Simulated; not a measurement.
The calculation used an electronic-structure code, DFT PBE, scalar-relativistic, plane waves, PAW. All cells share a 420 eV cutoff and Γ-centred k meshes spaced at most about 0.3 Å⁻¹ (about 0.25 or finer for metals, 2π included). Cells run with spin keep no moment; the others have no spin polarisation.

Each guess is relaxed in cell and atoms at zero pressure, on a coarse mesh first where it starts far from rest and then on a converged one. The steps can't lower the symmetry of the start, but it can rise. Energies are static (0 K, no zero-point motion).

Two unrelaxed guesses for ScAl₂N₃:

A.

```
Sc Al N
1.0
     4.90437    0.00000    0.00000
    -2.45219    4.24731    0.00000
     0.00000    0.00000    4.06420
Sc Al N
1 2 3
Cartesian
  0.0000 0.0000 2.0321
  2.4522 1.4158 1.2684
  0.0000 2.8316 2.7958
  2.4522 0.0000 0.0000
  -1.2261 2.1237 0.0000
  1.2261 2.1237 0.0000
```

B.

```
Sc Al N
1.0
     3.36110    0.00000    0.00000
    -1.68055    2.91080    0.00000
     0.00000    0.00000    8.23298
Sc Al N
1 2 3
Direct
  0.00000 0.00000 0.00000
  0.33333 0.66667 0.66667
  0.66667 0.33333 0.33333
  0.33333 0.66667 0.91667
  0.66667 0.33333 0.58333
  0.00000 0.00000 0.25000
```

Question: Where do they end, and which end is lower?

Answer: B ends lower, by 1.11 eV/atom. A: P-3m1 at 14.1 Å³/atom → P6/mmm at 10.6 Å³/atom; B: P3m1 at 13.4 Å³/atom → P3m1 at 11.9 Å³/atom. Counting N atoms around Al and Sc (those within 1.25 times the shortest such distance or 1.15 times the sum of covalent radii, 1.27 where that leaves under three; the shortest distance is added where it exceeds 1.18 times the sum of covalent radii), the end of A has Sc 12 from 2.9 Å, Al 6 and the end of B has Sc 4, Al 4. End of A. Conventional cell: a = 5.258 Å, c = 2.652 Å. Sc has 2 Sc at 2.65 Å, 12 N at 2.94 Å and 6 Al at 3.04 Å; Al has 6 N at 2.02 Å, 2 Al at 2.65 Å, 3 Sc at 3.04 Å and 3 Al at 3.04 Å; N is surrounded by 4 Al at 2.02 Å, 6 N at 2.63–2.65 Å and 4 Sc at 2.94 Å. End of B. Conventional cell: a = 3.216 Å, c = 8.002 Å. Sc has 4 N at 2.03–2.15 Å; around Al on its first site lie 4 N at 1.90–1.95 Å; N on its first site is surrounded by 1 Al at 1.90 Å and 3 Sc at 2.03 Å; 3 more sites not described.

Ends held by symmetry can be saddle points. Neither end is the lowest form computed: that has Sc and Al ordered on wurtzite sites, space group Cmc2_1 (No. 36) and lies 96 meV/atom below the better end. Some types were kept out of the candidates beforehand, so the set may lack a known form.
